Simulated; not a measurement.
**A trial form of ZnS7**

These are results of an electronic-structure code, DFT PBE, scalar-relativistic, plane waves, PAW, not measurements. Cutoff 420 eV, Gaussian smearing, Γ-centred meshes. Cell and atoms relax first on a coarse mesh, the cell is then made exact in the group found at 0.06 to 0.08 Å, and last on a converged mesh; the steps can't lower the symmetry of their start. No spin polarisation.

This trial cell of ZnS7 was written down by chemical analogy (P2, No. 3). Its size is a guess.

```
Zn S
1.0
     3.90000    0.00000    0.00000
     0.00000    3.90000    0.00000
     0.00000    0.00000   11.78000
Zn S
1 7
Direct
  0.00000 0.68400 0.00000
  0.89600 0.49400 0.27930
  0.25900 0.68200 0.38960
  0.78600 0.88800 0.16890
  0.10400 0.49400 0.72070
  0.74100 0.68200 0.61040
  0.21400 0.88800 0.83110
  0.00000 0.00000 0.50000
```

Formation energies are uncorrected and refer to the elements' standard structures at the same level.

**Question.** What does it relax into?

**Answer.** The symmetry stays P2 (No. 3). The volume per atom grows by 56.1 %, from 22.4 to 35.0 Å³. The shortest distance goes from 2.06 Å (S–S) to 2.05 Å (S–S). Conventional cell: a = 4.508 Å, b = 5.421 Å, c = 11.506 Å, β = 95.9°. Zn has 2 S at 2.19 Å; S on a site of symmetry 1 is surrounded by 2 S at 2.05–2.09 Å; S on a second site of symmetry 1 is surrounded by 2 S at 2.05–2.08 Å; around S on a third site of symmetry 1 lie 1 S at 2.09 Å and 1 Zn at 2.19 Å; S on a site of symmetry 2 has 2 S at 2.08 Å.

```yaml
crystal:
  lattice:
    - [4.50818, 0.00000, 0.00000]
    - [0.00000, 5.42118, 0.00000]
    - [-1.17798, 0.00000, 11.44591]
  atoms:
    - { symbol: Zn, position: [0.00000, 0.77420, 0.00000] }
    - { symbol: S, position: [0.88341, 0.54448, 0.26462] }
    - { symbol: S, position: [0.19678, 0.71148, 0.38046] }
    - { symbol: S, position: [0.70377, 0.79791, 0.13913] }
    - { symbol: S, position: [0.11659, 0.54448, 0.73538] }
    - { symbol: S, position: [0.80322, 0.71148, 0.61954] }
    - { symbol: S, position: [0.29623, 0.79791, 0.86087] }
    - { symbol: S, position: [0.00000, 0.93007, 0.50000] }
```

**Question.** Give its energy and gap.

**Answer.**

| Property | Result |
| --- | --- |
| Energy over the elements | −0.026 eV/atom |
| Gap on the 6×6×4 mesh of the 8-atom cell | 1.82 eV |

The formation energy is too near zero to say whether this cell lies below the elements.

The last run used Gaussian smearing of 0.02 eV. Weakly bound directions are ill-defined at this level, which has no dispersion term. Kohn–Sham gaps at this level usually fall short of measured ones. The reference form of S is held partly by dispersion forces, which this level lacks. A later test with randomly moved atoms ended 9 meV/atom lower on a coarse mesh, in P1 at a loose tolerance, which is no clear verdict on its stability.

Run times: 3 of the runs behind this (PBE cell relaxation; inputs of 8 atoms) took 94 s to 9.5 min of wall time each, on one thread of Arm Neoverse V2. Launch command: `dft run input.yaml --threads 1 --pin off --max-ram 2560MiB --backend cpu --events-out ev --progress --plain --runs-dir out`. The hosts were shared, and the program was a development build.
